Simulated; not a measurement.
Method: DFT PBE, scalar-relativistic, plane waves, PAW. All cells share a 420 eV cutoff and Γ-centred k meshes spaced at most about 0.3 Å⁻¹ (about 0.25 or finer for metals, 2π included). No spin polarisation.

Each guess is relaxed in cell and atoms at zero pressure, on a coarse mesh first where it starts far from rest and then on a converged one. The steps can't lower the symmetry of the start, but it can rise. Energies are static (0 K, no zero-point motion).

Two unrelaxed guesses for MgCd2Se3:

A.

Space group P-4m2 (No. 115). a = 3.922 Å, b = 3.922 Å, c = 8.712 Å, α = 90.00°, β = 90.00°, γ = 90.00°
```tsv
atom	site	symmetry	x	y	z
Mg	1b	-4m2	0.5000	0.5000	0.0000
Cd	2g	2mm.	0.5000	0.0000	0.7399
Se	2g	2mm.	0.5000	0.0000	0.3835
Se	1a	-4m2	0.0000	0.0000	0.0000
```

B.

Space group P6/mmm (No. 191). a = 5.008 Å, b = 5.008 Å, c = 4.713 Å, α = 90.00°, β = 90.00°, γ = 120.00°
```csv
atom,site,symmetry,x,y,z
Mg,1a,6/mmm,0.0000,0.0000,0.0000
Cd,2d,-6m2,0.3333,0.6667,0.5000
Se,2c,-6m2,0.3333,0.6667,0.0000
Se,1b,6/mmm,0.0000,0.0000,0.5000
```

Task: Where do they end, and which end is lower?

Result: A ends lower, by 159 meV/atom. A: P-4m2 at 22.3 Å³/atom → P-4m2 at 28.5 Å³/atom; B: P6/mmm at 17.1 Å³/atom → P6/mmm at 22.4 Å³/atom. Counting Se atoms around Cd and Mg (those within 1.25 times the shortest such distance or 1.15 times the sum of covalent radii, 1.27 where that leaves under three; a plus sign parts nearer from farther groups), the end of A has Mg 4, Cd 5 and the end of B has Mg 2+6, Cd 2+3. End of A. Conventional cell: a = 3.846 Å, c = 11.544 Å. Mg has 4 Se at 2.72 Å; around Cd lie 5 Se at 2.78–2.81 Å; around Se on a site of symmetry 2mm lie 5 Cd at 2.78–2.81 Å; 1 more site not described. End of B. Conventional cell: a = 5.292 Å, c = 5.554 Å. Mg is surrounded by 2 Se at 2.78 Å and 6 Se at 3.06 Å; Cd has 2 Se at 2.78 Å, 3 Se at 3.06 Å and 3 Cd at 3.06 Å; Se on a site of symmetry -6m2 has 2 Cd at 2.78 Å, 3 Mg at 3.06 Å and 3 Se at 3.06 Å; 1 more site not described.

Ends held by symmetry can be saddle points. Neither end is the lowest form computed: that has Mg and Cd ordered on wurtzite sites, space group P3m1 (No. 156) and lies 285 meV/atom below the better end. No dispersion correction is applied, so the spacing and binding between layers, chains or molecules are poorly described (P-4m2), and this can change margins and order among such cells. Some types were kept out of the candidates beforehand, so the set may lack a known form.
